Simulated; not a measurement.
Level of theory: DFT PBE, scalar-relativistic, plane waves, PAW. Each cell gets a short relaxation within its symmetry: 420 eV, a coarse mesh through Γ, smearing of 0.15 eV, at most 16 steps to 0.08 eV/Å and 0.8 GPa. Magnetic atoms start with parallel moments. Energies are free energies per atom, good to about 0.1 eV/atom between metallic cells, end volumes are rough, and groups of ends are read at 0.1 Å.

Two unrelaxed guesses for Nb₂MoN₃:

A.

```yaml
crystal:
  lattice:
    - [2.94404, 0.00000, 0.00000]
    - [0.00000, 2.94404, 0.00000]
    - [0.00000, 0.00000, 8.80184]
  atoms:
    - { symbol: Nb, position: [0.00000, 0.00000, 0.33426] }
    - { symbol: Nb, position: [0.00000, 0.00000, 0.66574] }
    - { symbol: Mo, position: [0.00000, 0.00000, 0.00000] }
    - { symbol: N, position: [0.50000, 0.50000, 0.18374] }
    - { symbol: N, position: [0.50000, 0.50000, 0.50000] }
    - { symbol: N, position: [0.50000, 0.50000, 0.81625] }
```

B.

```yaml
crystal:
  lattice:
    - [5.25441, 0.00000, 0.00000]
    - [-2.62720, 4.55045, 0.00000]
    - [0.00000, 0.00000, 2.91344]
  atoms:
    - { symbol: Nb, position: [0.33333, 0.66667, 0.00000] }
    - { symbol: Nb, position: [0.66667, 0.33333, 0.00000] }
    - { symbol: Mo, position: [0.00000, 0.00000, 0.00000] }
    - { symbol: N, position: [0.33330, 0.00000, 0.50000] }
    - { symbol: N, position: [0.66670, 0.66670, 0.50000] }
    - { symbol: N, position: [0.00000, 0.33330, 0.50000] }
```

Question: Which is lower as given, and which after relaxing?

Answer: As given, B is lower by 1.10 eV/atom. Relaxed, B is lower by 0.75 eV/atom, so the order holds. A goes from P4/mmm at 12.7 Å³/atom to P4/mmm at 10.2 Å³/atom and gains 0.42 eV/atom. B goes from P-62m at 11.6 Å³/atom to P-62m at 10.7 Å³/atom and gains 0.07 eV/atom. The closest pair in A goes from Nb–N at 2.47 Å to Mo–N at 2.34 Å. The closest pair in B goes from Mo–N and Nb–N at 2.28 Å to Mo–N and Nb–N at 2.22 Å. At the end: counting N atoms around Mo and Nb (those within 1.25 times the shortest such distance or 1.15 times the sum of covalent radii, 1.27 where that leaves under three), A has Nb 8, Mo 8 and B has Nb 6, Mo 6.

The starting moments died out in these cells; another start or a finer mesh might hold them.

Of two of the runs behind this (PBE cell relaxation; inputs of 6 atoms), the shorter needed 21 s of wall time and the longer 29 s, on one thread of Intel Xeon Platinum 8488C (Sapphire Rapids). Launch command: `dft run input.yaml --threads 1 --pin off --max-ram 2560MiB --backend cpu --events-out ev --progress --plain --runs-dir out`. The hosts were shared with other jobs. The program was a development build.
